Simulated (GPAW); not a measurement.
MnO:

```xyz
2
Lattice="2.9695 0.0000 0.0000 -1.4847 2.5717 0.0000 0.0000 0.0000 2.8981" Properties=species:S:1:pos:R:3 pbc="T T T"
Mn    0.0000    0.0000    0.0000
O     1.4847    0.8572    1.4490
```

Measurements of this composition are mostly on another form, of space group No. 225.

Program: GPAW 26.7.0. Alike in all runs: task single point; cell as given; k mesh 7 × 7 × 7; cutoff (eV) 800; smearing gaussian 0.05 eV.

**Question.** Order these runs on this cell by their pressure, lowest first.
A. level LDA; potentials or basis the program's PAW data sets (release 1.2.1) made for this functional, pw; spin collinear, ferromagnetic start
B. level LDA; potentials or basis the program's PAW data sets (release 1.2.1) made for this functional, pw; spin collinear, zero start; fixed moment (μB) 0.0
C. level PBE+U; potentials or basis GPAW PAW data sets (gpaw-data 1.2.1), pw; spin collinear, random start; U Mn d U = 2 eV

**Answer.** B (-47.3 GPa), A (-17.1 GPa), C (6.5 GPa).

Caveats: a cell with one magnetic atom can't hold antiferromagnetic order, which such compounds often take (some runs); the run has no moments, though such compounds are often magnetic (some runs); a magnetic state may lie lower (some runs); the pressure on the cell as given is tens of GPa (some runs); the total moment is fixed, so each spin has its own Fermi level (some runs); so large a pressure means that the cell lies far from this level's equilibrium, or that cutoff or potentials fall short (some runs).

Wall times with 2 atoms in the input: LDA single point (2 runs), 21 to 23 s each; PBE+U single point, 27 s. They ran on one thread of Arm Neoverse V2. The times give a sense of scale, and aren't a controlled comparison. The hosts were shared with other jobs.
